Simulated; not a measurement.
A free-standing Janus 2H monolayer of HfOSe at its r2SCAN geometry, run at 2 levels of theory. Values at 0 K without nuclear motion; no magnetic order is allowed, and the phase may be a hypothetical one.

The HSE06+SOC input:
```yaml
crystal:
  lattice:
    - [3.3591445636, 0.0, 0.0]
    - [-1.6795722818, 2.9091045271, 0.0]
    - [0.0, 0.0, 30.5068413208]
  atoms:
    - { symbol: Hf, position: [0.3333333333, 0.6666666667, 0.3049258871] }
    - { symbol: O, position: [0.6666666667, 0.3333333333, 0.3355371801] }
    - { symbol: Se, position: [0.6666666667, 0.3333333333, 0.2445843133] }
  periodic: [true, true, false]
kpoints:
  mp_grid: { grid: [6, 6, 1] }
  band_path:
    path:
      - [0.0, 0.0, 0.0]
      - [0.5, 0.0, 0.0]
      - [0.3333333333, 0.3333333333, 0.0]
      - [0.0, 0.447917, 0.0]
      - [0.0, 0.4166666667, 0.0]
    npoints: 1
hamiltonian:
  xc: hse06
scf:
  occupations: { method: fermi_dirac, width: 0.02 }
  n_extra_bands: 8
magnetization:
  noncollinear: true
  spin_orbit: true
output:
  eigenvalues: true
```

Main results, then, where recorded, the levels near the gap in eV from the Fermi energy (columns number the bands from 0), one row a point of the path (Γ, M, K, Γ–M (0.90), Γ–M (0.83)):
```
Crystal: 3 atoms, lattice volume = 298.116 Å³
Symmetry: 6 space group operations + 6 with time reversal
Magnetic group: BNS 156.50 (UNI 1280)
```
```
Basis set: ecut = 420 eV, 5885 PW (Γ)
k-points: 7 of 36 (time reversal used)
Exchange kernel: α = 0.2500, screened, ω = 0.2079 Å⁻¹, Wigner–Seitz truncation, v(0) = 1045.5341 eV·Å³, q-mesh 6×6×1
hybrid outer 1: dexx = +2.116e-2 eV, tail = 9.46e-4 eV
hybrid outer 2: dexx = +2.474e-6 eV, tail = 2.38e-7 eV, Δε = 4.46e-3 eV
hybrid SCF converged: 2 outer / 13 inner (+9 warm-up)
Free energy (F): -21763.963376 eV
Fermi energy:    -5.097745 eV
```
```tsv
band_38	band_39	band_40	band_41	band_42	band_43	band_44	band_45	band_46	band_47	band_48	band_49	band_50	band_51	band_52	band_53
-6.800	-6.800	-6.762	-6.762	-3.213	-3.213	-0.746	-0.746	-0.551	-0.551	2.004	2.004	3.503	3.503	4.160	4.160
-6.286	-6.286	-5.931	-5.931	-5.506	-5.506	-2.216	-2.216	-1.531	-1.531	0.573	0.573	3.917	3.917	4.420	4.420
-6.666	-6.599	-5.962	-5.880	-4.866	-4.732	-4.147	-3.911	-2.178	-2.130	0.623	0.868	3.392	3.415	4.616	4.727
-6.297	-6.289	-5.969	-5.953	-5.404	-5.387	-2.248	-2.223	-1.528	-1.521	0.566	0.590	3.739	3.973	4.391	4.686
-6.311	-6.300	-6.012	-6.002	-5.235	-5.222	-2.283	-2.246	-1.519	-1.507	0.576	0.611	3.645	3.904	4.495	4.767
```

With HSE06+SOC the valence top lies at Γ and the conduction bottom at Γ–M (0.90 of the way from Γ), 1.12 eV higher; the smallest vertical gap, at Γ–M (0.83 of the way from Γ), is 2.08 eV.

PBE0. Against the first input these blocks differ (the band path and keys that only write files left aside):
```yaml
hamiltonian:
  xc: pbe0
scf:
  occupations: { method: fixed }
  n_extra_bands: 4
output:
  forces: true
  stress: true
  eigenvalues: true
```
(magnetization left out)

```
Basis set: ecut = 420 eV, 5885 PW (Γ)
k-points: 7 of 36 (time reversal used)
Exchange kernel: α = 0.2500, full range, Wigner–Seitz truncation, v(0) = 16325.2344 eV·Å³, q-mesh 6×6×1
hybrid outer 1: dexx = +2.976e-2 eV, tail = 1.06e-3 eV
hybrid outer 2: dexx = +5.353e-6 eV, tail = 3.96e-7 eV, Δε = 4.90e-3 eV, ΔF = 7.54e-3 eV/Å
hybrid outer 3: dexx = +6.349e-9 eV, tail = 1.81e-9 eV, Δε = 1.35e-4 eV, ΔF = 9.85e-5 eV/Å
hybrid SCF converged: 3 outer / 19 inner (+7 warm-up)
Free energy (F): -21760.487652 eV
Fermi energy:    -6.099881 eV
--- Forces (eV/Å), atoms counted from 1 ---
  atom   1  Hf      0.00000      0.00000    -0.03491
  atom   2  O       0.00000      0.00000    -0.06770
  atom   3  Se      0.00000      0.00000      0.10252
--- 2D stress c σ (N/m, compression-positive) ---
        0.112675       0.000000       0.000000
        0.000000       0.112675       0.000000
        0.000000       0.000000       0.000000
  P = ½ c Tr σ = 0.1127 N/m
```
```tsv
band_19	band_20	band_21	band_22	band_23	band_24	band_25	band_26
-6.197	-6.197	-2.597	0.000	0.000	3.335	4.883	5.572
-5.679	-5.346	-4.918	-1.545	-0.919	1.907	5.336	5.749
-6.050	-5.331	-4.186	-3.436	-1.533	2.095	4.787	6.042
-5.687	-5.378	-4.804	-1.568	-0.910	1.912	5.233	5.916
-5.699	-5.426	-4.634	-1.602	-0.895	1.927	5.142	6.087
```

With PBE0 the valence top lies at Γ and the conduction bottom at M, 1.91 eV higher; the smallest vertical gap, at Γ–M (0.90 of the way from Γ), is 2.82 eV. The mean stress, +0.1 N/m, is small, and the program warns that its thresholds are loose for a hybrid's stress.

Totals of different functionals, or with and without spin-orbit coupling, can't be compared.

Only the levels marked +SOC include spin-orbit coupling.

The meshes of the hybrids are coarse, so their gaps aren't converged to the digits shown.

One of the runs behind this, the PBE band structure (3 atoms in its input), took 15 s on 2 threads (processor not recorded). Command: `dft run input.yaml --threads 2 --pin off --max-ram 29491MiB --backend cpu --events-out ev --progress --plain --runs-dir out`. The program was a development build.
